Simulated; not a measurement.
The calculation used DFT PBE, scalar-relativistic, plane waves, PAW. All cells share a 420 eV cutoff and Γ-centred k meshes spaced at most about 0.3 Å⁻¹ (2π included). No spin polarisation.

These are static total energies at zero pressure.

Compare these two cells of Mg₃ZnS₄, each relaxed at this level.

A.

```
Mg Zn S
1.0
     3.67225   -5.21346    0.00000
     3.67225    5.21346    0.00000
     0.00000    0.00000    3.67608
Mg Zn S
3 1 4
Direct
  0.00000 0.50000 0.50000
  0.50000 0.00000 0.50000
  0.50000 0.50000 0.00000
  0.00000 0.00000 0.00000
  0.75008 0.24992 0.00000
  0.75624 0.75624 0.50000
  0.24376 0.24376 0.50000
  0.24992 0.75008 0.00000
```

B.

```
Mg Zn S
1.0
     3.98096    0.00000    0.00000
     0.00000    3.98096    0.00000
     0.00000    0.00000   11.28988
Mg Zn S
3 1 4
Direct
  0.00000 0.00000 0.00000
  0.50000 0.50000 0.25625
  0.50000 0.50000 0.74375
  0.00000 0.00000 0.50000
  0.50000 0.00000 0.61615
  0.00000 0.50000 0.87183
  0.50000 0.00000 0.12817
  0.00000 0.50000 0.38386
```

Task: Which would you expect to be lower, and how large is the difference?

Result: B is lower, by 72 meV/atom. A has Mg and Zn ordered on rock salt sites, space group Cmmm (No. 65), 17.6 Å³/atom and a gap of 1.24 eV on its mesh; B has Mg and Zn ordered on zinc blende sites, space group P-4m2 (No. 115), 22.4 Å³/atom and a gap of 2.88 eV. Counting S atoms around Mg and Zn (those within 1.25 times the shortest such distance or 1.15 times the sum of covalent radii, 1.27 where that leaves under three), A has Mg 6, Zn 6 and B has Mg 4, Zn 4. The lower one is the more open, so pressure narrows the difference. In A, Mg on a site of symmetry 2/m has 6 S at 2.60–2.61 Å; Zn has 6 S at 2.57–2.61 Å; S on a site of symmetry m2m is surrounded by 5 Mg at 2.60–2.61 Å and 1 Zn at 2.61 Å; 2 more sites not described. In B, Mg on a site of symmetry -4m2 is surrounded by 4 S at 2.46 Å; around Zn lie 4 S at 2.38 Å; S on its first site has 2 Zn at 2.38 Å and 2 Mg at 2.46 Å; 2 more sites not described. Both come from invented guesses. Shaken at random and relaxed again, A came back. Shaken at random and relaxed again, B came back. Checks on A: no imaginary mode on a 1×1×2 q mesh. Checks on B: phonons real on a 2×2×1 q mesh, imaginary between its points (to 16i cm⁻¹, which can come from the interpolation).

Kohn–Sham gaps at this level usually fall short of measured ones.
